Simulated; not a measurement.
Input

```yaml
crystal:
  lattice:
    - [4.8284313634, 0.0, 0.0]
    - [-2.4142156817, 4.1815442211, 0.0]
    - [0.0, 0.0, 2.8183208535]
  atoms:
    - { symbol: Li, position: [0.0, 0.0, 1.0] }
    - { symbol: Li, position: [0.3333333333, 0.6666666667, 0.5] }
    - { symbol: Li, position: [0.6666666667, 0.3333333333, 0.5] }
hamiltonian:
  xc: lda
  pseudopotentials:
    kind: paw
    paw:
      Li: "pseudopotentials/Li.paw"
basis:
  ecutwfc: 420
  fft_grid_basis: typed
kpoints:
  mp_grid: { grid: [10, 10, 15], shift: [0, 0, 0] }
magnetization:
  spin_polarized: false
scf:
  occupations: { method: fermi_dirac, width: 0.1 }
```

Output

```
Warning: the record states the generating functional pbe (its physics header spells it `PBE`), which answers neither for hamiltonian.xc's functional nor for the lda family's — results may be inconsistent (PPs are generated against a specific XC)
Engine: dft, aarch64-unknown-linux-gnu
Pseudopotentials: kind: paw
Pseudopotential: Li, paw, valence charge 3, recommended cutoff 420 eV (normal) 
Functional definition: SPW92
  exchange = slater_x
  correlation = pw_c
Crystal: 3 atoms, lattice volume = 56.903 Å³
Basis set: ecut = 420 eV, 1125 PW (Γ)
Bands: 9, of which v1, the nominal top of the filled ones, is band 5 counted from 1 (4 counted from 0)
Symmetry: 24 space group operations
Space group: P6/mmm (ITA 191), of the structure as read, at distance tolerance 3.8e-5 Å
k-points: 112 of 1500
Non-local potential: Li, projectors of the file, l = 0: 3, l = 1: 2, l = 2: 1
PAW form: soft (Blöchl's): semilocal exchange-correlation on the pseudo side does not see the compensation charge
PAW one-centre angular grid: Li, 110 points (default); XC on 64 Gauss nodes
Initial density: superposition of atomic densities (neutral atoms: chi_scale 0, normalization atom), corrected by the library's trained network
Initial wavefunctions: pseudopotential atomic-orbital guess
Functional: x = slater, c = lda
SCF iter   1: F=—  HF=-604.924750 eV  |F-HF|=—  |Δ(HF+E_count)|=         —  Δρ=4.66e-3  dr2=4.27e-3  ethr=1.77e-3  ⟨swp⟩=3.7  Hψ=5676  notcnv=0
SCF iter   2: F=—  HF=-604.913394 eV  |F-HF|=—  |Δ(HF+E_count)|=   1.14e-2  Δρ=2.12e-3  dr2=1.15e-3  ethr=4.74e-5  ⟨swp⟩=2.0  Hψ=2409  notcnv=0
SCF iter   3: F=—  HF=-604.911279 eV  |F-HF|=—  |Δ(HF+E_count)|=   2.12e-3  Δρ=1.51e-4  dr2=8.37e-6  ethr=1.28e-5  ⟨swp⟩=2.0  Hψ=1514  notcnv=0
SCF iter   4: F=—  HF=-604.911284 eV  |F-HF|=—  |Δ(HF+E_count)|=   5.62e-6  Δρ=5.15e-5  dr2=9.18e-7  ethr=9.30e-8  ⟨swp⟩=1.8  Hψ=1262  notcnv=0
iter 5 did not close the SCF: its close was put off for the readings that it lacked (scf_convergence_deferred on its scf_iter line)
SCF iter   5: F=-604.911285 eV  HF=-604.911285 eV  |F-HF|=2.27e-10  |Δ(HF+E_count)|=   9.14e-7  Δρ=1.27e-6  dr2=1.11e-9  ethr=1.02e-8  ⟨swp⟩=1.9  Hψ=1177  notcnv=0
SCF iter   6: F=-604.911285 eV  HF=-604.911285 eV  |F-HF|=6.82e-13  |Δ(HF+E_count)|=  2.98e-10  Δρ=1.17e-7  dr2=7.48e-12  ethr=1.24e-11  ⟨swp⟩=1.0  Hψ=2554  notcnv=0
SCF 1 converged in 6 iterations: F = -604.911285 eV  dr2 = 7.48e-12
SCF converged after 6 iterations
Free energy (F): -604.911285 eV
Harris-Foulkes:  -604.911285 eV  (|F-HF|=6.82e-13)
Internal energy: -604.866382 eV  (E = F + TS)
E sigma→0 (E₀):  -604.888834 eV
Entropy (-TS):   -0.044903 eV (-14.968 meV/atom)
Fermi energy:    1.122417 eV
--- Per-component energies (eV) ---
  E_band       = -267.082967
  E_kinetic    = 64.204116
  E_local      = -389.614582  (includes V_loc(G=0)·N_el)
  E_nonlocal   = -99.180503
  E_hartree    = 115.183405
  E_xc         = -29.837361
  E_vxc        = -38.881986  (∫ρ·V_xc dr)
  E_paw        = -55.420666  (= ΣΔE_a)
  E_vpaw       = -33.976821  (= ΣTr[D̂ρ^β])
  E_aug_tail   = 0.000034  (compensation charges beyond the density's cutoff)
  E_ewald      = -210.200827
  E_smearing   = -0.044903  (= −TS)
  E_closure    = -0.000000  (closes the sum)
  Σ components = -604.911285   (vs F -604.911285, Δ=0.00e0)
```

Command:

```sh
dft run input.yaml --threads 2 --pin off --max-ram 5120MiB --backend cpu --events-out ev --progress --plain --runs-dir out
```

On 2 threads of Arm Neoverse V2 (shared host) this took about 1.2 s of wall time and 2.3 s of CPU time.
